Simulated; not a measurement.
Input

```yaml
crystal:
  lattice:
    - [0.0, 2.0519023272, 2.0519023272]
    - [2.0519023272, 0.0, 2.0519023272]
    - [2.0519023272, 2.0519023272, 0.0]
  atoms:
    - { symbol: Ag, position: [0.0, 0.0, 0.0] }
hamiltonian:
  xc: r2scan
  pseudopotentials:
    kind: paw_fr
    paw:
      Ag: "pseudopotentials/Ag.paw"
basis:
  ecutwfc: 500
  fft_grid_basis: typed
kpoints:
  mp_grid: { grid: [13, 13, 13], shift: [0, 0, 0] }
magnetization:
  noncollinear: true
  spin_orbit: true
scf:
  occupations: { method: fermi_dirac, width: 0.1 }
```

Terminal output

```
Engine: dft, x86_64-unknown-linux-gnu
Pseudopotentials: kind: paw_fr
Pseudopotential: Ag, paw_fr, valence charge 19, recommended cutoff 500 eV (meta_gga) 
Functional definition: r2SCAN
  parameter k0 = 0.174
  parameter k1 = 0.065
  parameter a1 = 4.9479
  exchange = r2scan_x(k0 = k0, k1 = k1, a1 = a1)
  correlation = r2scan_c
non-collinear run that drives no moment, with spin-orbit: no starting moment large enough to seed its density (crystal.atoms[].spin), no starting occupations that ask for one, no magnetisation constraint and no magnetic field, so the semilocal B_xc is pinned to zero
Crystal: 1 atoms, lattice volume = 17.278 Å³
Basis set: ecut = 500 eV, 411 PW (Γ), exchange–correlation on 96×96×96 points (64 copies of the dense FFT grid, shifted against one another)
Bands: 28, of which v1, the nominal top of the filled ones, is band 19 counted from 1 (18 counted from 0)
Symmetry: 48 space group operations + 48 with time reversal
Magnetic group: BNS 225.117 (UNI 1619), of the structure as read, at distance tolerance 2.6e-5 Å
k-points: 84 of 2197
Projection manifold: j_resolved (fully-relativistic pseudo-atomic orbitals)
Non-local potential: Ag, projectors of the file, l = 0: 3, l = 1: 4, l = 2: 4, l = 3: 2
PAW form: soft (Blöchl's): semilocal exchange-correlation on the pseudo side does not see the compensation charge
PAW frozen core: Ag, regenerated for the run's functional (the file was generated under x = pbe(κ = 0.804, μ = 0.2195149727645171), c = pbe(β = 0.06672455060314922))
PAW one-centre angular grid: Ag, 590 points (default); XC on 224 Gauss nodes
Initial density: superposition of atomic densities (chi_scale 0.1, normalization cell)
Initial wavefunctions: pseudopotential atomic-orbital guess
Functional: x = r2scan, c = r2scan; τ floored in thin density (d = 2e-4 eV/Å³)
iter 1 solved again at ethr=3.08e-3 eV; its pass at ethr=3.10e-3 eV (dr2=5.85e-1 eV) is discarded
SCF iter   1: F=—  HF=-7596.406447 eV  |F-HF|=—  |Δ(HF+E_count)|=         —  Δρ=5.70e-2  dr2=5.88e-1  dr2_τ=3.21e-3  dr2_m=0.00e0 (ungated)  ethr=3.08e-3  |M|=0.00e0 ∫|m|=0.00e0 μB  |m|>n=0.0e0 m-floor=0.0e0 τ_xc=0.0e0  β_m=0.30  ⟨swp⟩=1.1  Hψ=7198  notcnv=0
SCF iter   2: F=—  HF=-7596.292434 eV  |F-HF|=—  |Δ(HF+E_count)|=   1.14e-1  Δρ=3.22e-2  dr2=2.02e-1  dr2_τ=1.48e-3  dr2_m=0.00e0 (ungated)  ethr=3.08e-3  |M|=0.00e0 ∫|m|=0.00e0 μB  |m|>n=0.0e0 m-floor=0.0e0 τ_xc=0.0e0  β_m=0.49  ⟨swp⟩=2.0  Hψ=1471  notcnv=0
SCF iter   3: F=—  HF=-7596.263629 eV  |F-HF|=—  |Δ(HF+E_count)|=   2.88e-2  Δρ=7.53e-3  dr2=8.28e-3  dr2_τ=1.46e-4  dr2_m=0.00e0 (ungated)  ethr=1.06e-3  |M|=0.00e0 ∫|m|=0.00e0 μB  |m|>n=0.0e0 m-floor=0.0e0 τ_xc=0.0e0  β_m=0.73  ⟨swp⟩=2.6  Hψ=2005  notcnv=0  defer=108
SCF iter   4: F=—  HF=-7596.267713 eV  |F-HF|=—  |Δ(HF+E_count)|=   4.08e-3  Δρ=3.58e-3  dr2=1.99e-3  dr2_τ=1.42e-5  dr2_m=0.00e0 (ungated)  ethr=4.36e-5  |M|=0.00e0 ∫|m|=0.00e0 μB  |m|>n=0.0e0 m-floor=0.0e0 τ_xc=0.0e0  β_m=0.72  ⟨swp⟩=2.0  Hψ=2119  notcnv=0  defer=134
SCF iter   5: F=—  HF=-7596.267242 eV  |F-HF|=—  |Δ(HF+E_count)|=   4.72e-4  Δρ=5.29e-4  dr2=3.94e-5  dr2_τ=4.42e-7  dr2_m=0.00e0 (ungated)  ethr=1.05e-5  |M|=0.00e0 ∫|m|=0.00e0 μB  |m|>n=0.0e0 m-floor=0.0e0 τ_xc=0.0e0  β_m=0.86  ⟨swp⟩=2.6  Hψ=1716  notcnv=0  defer=134
SCF iter   6: F=—  HF=-7596.267234 eV  |F-HF|=—  |Δ(HF+E_count)|=   7.92e-6  Δρ=1.96e-5  dr2=1.81e-8  dr2_τ=6.90e-9  dr2_m=0.00e0 (ungated)  ethr=5.26e-10  |M|=0.00e0 ∫|m|=0.00e0 μB  |m|>n=0.0e0 m-floor=0.0e0 τ_xc=0.0e0  β_m=0.93  ⟨swp⟩=1.9  Hψ=3721  notcnv=0
SCF iter   7: F=-7596.267234 eV  HF=-7596.267234 eV  |F-HF|=3.77e-10  |Δ(HF+E_count)|=   4.52e-8  Δρ=1.07e-6  dr2=6.78e-11  dr2_τ=1.14e-11  dr2_m=0.00e0 (ungated)  ethr=9.50e-11  |M|=0.00e0 ∫|m|=0.00e0 μB  |m|>n=0.0e0 m-floor=0.0e0 τ_xc=0.0e0  ⟨swp⟩=1.0  Hψ=3345  notcnv=0
SCF 1 converged in 7 iterations: F = -7596.267234 eV  dr2 = 6.78e-11
SCF converged after 7 iterations
Magnetization: |M| = 0.0000 μB,  M = (+0.0000, +0.0000, +0.0000) μB
Absolute magnetization: 0.0000 μB (∫|m|)
  site 0: m = (+0.0000, +0.0000, +0.0000) μB, |m| = 0.0000 μB  (R = 1.20 Å)
Free energy (F): -7596.267234 eV
Harris-Foulkes:  -7596.267234 eV  (|F-HF|=3.77e-10)
Internal energy: -7596.257042 eV  (E = F + TS)
E sigma→0 (E₀):  -7596.262138 eV
Entropy (-TS):   -0.010192 eV (-10.192 meV/atom)
Fermi energy:    17.232313 eV
--- Per-component energies (eV) ---
  E_band       = -260.012541
  E_kinetic    = 528.077104
  E_local      = -2217.544632  (includes V_loc(G=0)·N_el)
  E_nonlocal   = 79.597193
  E_hartree    = 1010.133085
  E_xc         = -178.513794
  E_vxc        = -263.002401  (∫ρ·V_xc dr)
  E_paw        = -3913.683618  (= ΣΔE_a)
  E_vpaw       = -426.343280  (= ΣTr[D̂ρ^β])
  E_aug_tail   = 0.000065  (compensation charges beyond the density's cutoff)
  E_vtau       = 18.937275  (kinetic-family band-sum trace: ∫τ·v_τ [+ j·A + Jᵃ·Aᵃ] dr)
  E_ewald      = -2903.812709
  E_core_change = -0.509735  (= ΣΔE_core)
  E_smearing   = -0.010192  (= −TS)
  E_closure    = 0.000000  (closes the sum)
  Σ components = -7596.267234   (vs F -7596.267234, Δ=0.00e0)
```

Time and hardware: the run behind this took 18 s of wall time on one thread (processor not recorded). The program was a development build.
